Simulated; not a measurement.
The calculation used an electronic-structure code, DFT PBE, scalar-relativistic, plane waves, PAW. All cells share a 420 eV cutoff and Γ-centred k meshes spaced about 0.3 Å⁻¹ or finer (0.25 for metals, 2π included). No spin polarisation.

Temperature and zero-point effects are left out.

Two forms of Sb₃S₅ were relaxed alike.

A.

```yaml
crystal:
  lattice:
    - [3.86218, 0.00000, 0.00000]
    - [-1.93109, 3.34475, 0.00000]
    - [0.00000, 0.00000, 17.15331]
  atoms:
    - { symbol: Sb, position: [0.00000, 0.00000, 0.50000] }
    - { symbol: Sb, position: [0.33333, 0.66667, 0.10782] }
    - { symbol: Sb, position: [0.66667, 0.33333, 0.89218] }
    - { symbol: S, position: [0.66667, 0.33333, 0.58719] }
    - { symbol: S, position: [0.33333, 0.66667, 0.41281] }
    - { symbol: S, position: [0.66667, 0.33333, 0.19305] }
    - { symbol: S, position: [0.33333, 0.66667, 0.80695] }
    - { symbol: S, position: [0.00000, 0.00000, 0.00000] }
```

B.

```yaml
crystal:
  lattice:
    - [-3.66998, 3.66998, 6.34147]
    - [3.66998, -3.66998, 6.34147]
    - [3.66998, 3.66998, -6.34147]
  atoms:
    - { symbol: Sb, position: [0.32894, 0.82894, 0.15789] }
    - { symbol: Sb, position: [0.17106, 0.32894, 0.50000] }
    - { symbol: Sb, position: [0.67106, 0.17106, 0.84211] }
    - { symbol: Sb, position: [0.82894, 0.67106, 0.50000] }
    - { symbol: Sb, position: [0.75000, 0.75000, 0.00000] }
    - { symbol: Sb, position: [0.25000, 0.25000, 0.00000] }
    - { symbol: S, position: [0.31270, 0.81270, 0.82850] }
    - { symbol: S, position: [0.01580, 0.51580, 0.82850] }
    - { symbol: S, position: [0.48420, 0.31270, 0.50000] }
    - { symbol: S, position: [0.18730, 0.01580, 0.50000] }
    - { symbol: S, position: [0.98420, 0.48420, 0.17150] }
    - { symbol: S, position: [0.68730, 0.18730, 0.17150] }
    - { symbol: S, position: [0.50000, 0.50000, 0.00000] }
    - { symbol: S, position: [0.81270, 0.98420, 0.50000] }
    - { symbol: S, position: [0.51580, 0.68730, 0.50000] }
    - { symbol: S, position: [0.00000, 0.00000, 0.00000] }
```

Question: Which form is favoured at zero pressure, and by what margin per atom?

Answer: A is lower, by 156 meV/atom. A has space group P-3m1 (No. 164), 27.7 Å³/atom and no gap on its mesh; B has space group I4/mcm (No. 140), 21.4 Å³/atom and no gap. Counting S atoms around Sb (those within 1.25 times the shortest such distance or 1.15 times the sum of covalent radii; a plus sign parts nearer from farther groups; the shortest distance is added where it is long for a bond; a slash parts the counts of unlike sites), A has Sb 6 and B has Sb 4+4/10 from 3.0 Å. In A, around Sb on a site of symmetry -3m lie 6 S at 2.68 Å; Sb on a site of symmetry 3m is surrounded by 3 S at 2.67 Å and 3 S at 2.90 Å; S on a site of symmetry 3m is surrounded by 3 Sb at 2.68 Å; 2 more sites not described. In B, Sb on a site of symmetry m2m is surrounded by 2 S at 2.54 Å, 2 S at 2.72 Å and 4 S at 3.10 Å; around Sb on a site of symmetry 422 lie 10 S at 3.03–3.17 Å; S on a site of symmetry m has 1 Sb at 2.54 Å, 4 Sb at 3.03–3.10 Å, 1 S at 3.13 Å and 3 S at 3.33–3.41 Å; 1 more site not described. Both come from trial cells of a structure search.

Weakly bound directions are ill-defined at this level, which has no dispersion term (P-3m1), and this can change margins and order among such cells. These runs have no spin–orbit coupling, which can matter for Sb. In P-3m1 an odd number of electrons in the primitive cell allows no gap without spin; a larger cell or a magnetic state could open one. With atoms moved at random, A came back. B had no clear such test and can be a saddle point.

Wall time of the runs, where recorded: PBE cell relaxation (2 runs, 8 to 16 atoms), 1.7 to 9.3 min each on one thread; PBE phonon run, 23 min on 3 threads. They ran on Intel Xeon at 2.5 GHz (Skylake/Cascade Lake). Launch command of the longest: `dft run input.yaml --threads 3 --pin off --max-ram 7680MiB --backend cpu --events-out ev --progress --plain --runs-dir out`. The times give a sense of scale, and aren't a controlled comparison. The hosts were shared with other jobs. The program was a development build.
